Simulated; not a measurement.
Space group Pm-3m (No. 221). a = 4.063 Å, b = 4.063 Å, c = 4.063 Å, α = 90.00°, β = 90.00°, γ = 90.00°
| atom | site | symmetry | x | y | z |
| --- | --- | --- | --- | --- | --- |
| Sc | 1b | m-3m | 0.5000 | 0.5000 | 0.5000 |
| F | 3c | 4/mm.m | 0.0000 | 0.5000 | 0.5000 |

Equation of state of this ScF$_{3}$ structure (not necessarily the ground state), with shape and atoms relaxed at each volume where symmetry leaves them free. Method: DFT PBE, scalar-relativistic, plane waves, PAW.

Cutoff 420 eV; k points 6×6×6 on the computed 4-atom cell (Γ-centred); Gaussian smearing, width 0.02 eV; no spin polarisation.

```json
{"V (Å³/atom)": "14.754", "E − E(largest V) (meV/atom)": "45.91", "P (GPa)": "15.20", "gap on mesh (eV)": "6.81"}
{"V (Å³/atom)": "15.257", "E − E(largest V) (meV/atom)": "5.76", "P (GPa)": "10.42", "gap on mesh (eV)": "6.64"}
{"V (Å³/atom)": "15.759", "E − E(largest V) (meV/atom)": "-20.39", "P (GPa)": "6.38", "gap on mesh (eV)": "6.47"}
{"V (Å³/atom)": "16.262", "E − E(largest V) (meV/atom)": "-34.84", "P (GPa)": "2.94", "gap on mesh (eV)": "6.31"}
{"V (Å³/atom)": "16.765", "E − E(largest V) (meV/atom)": "-39.40", "P (GPa)": "0.02", "gap on mesh (eV)": "6.15"}
{"V (Å³/atom)": "17.268", "E − E(largest V) (meV/atom)": "-35.41", "P (GPa)": "-2.47", "gap on mesh (eV)": "5.99"}
{"V (Å³/atom)": "17.771", "E − E(largest V) (meV/atom)": "-24.25", "P (GPa)": "-4.58", "gap on mesh (eV)": "5.83"}
{"V (Å³/atom)": "18.442", "E − E(largest V) (meV/atom)": "0.00", "P (GPa)": "-6.91", "gap on mesh (eV)": "5.63"}
```

**Question.** Fit a third-order Birch–Murnaghan equation, E = E0 + (9V0B0/16)·[(x − 1)³B0' + (x − 1)²(6 − 4x)] with x = (V0/V)^(2/3), to E(V).

**Answer.** V0 = 16.77 Å³/atom, B0 = 90 GPa, B0' = 4.4.

It comes from a database structure that was distorted and then relaxed.

Cost: one of the runs behind this, the PBE cell relaxation (4 atoms in its input), took 6.7 s (wall time) on one thread of Arm Neoverse V2, with a peak memory of 0.32 GiB. The command was `dft run input.yaml --threads 1 --pin off --max-ram 2560MiB --backend cpu --events-out ev --progress --plain --runs-dir out`. The host was shared with other jobs. The program was a development build.
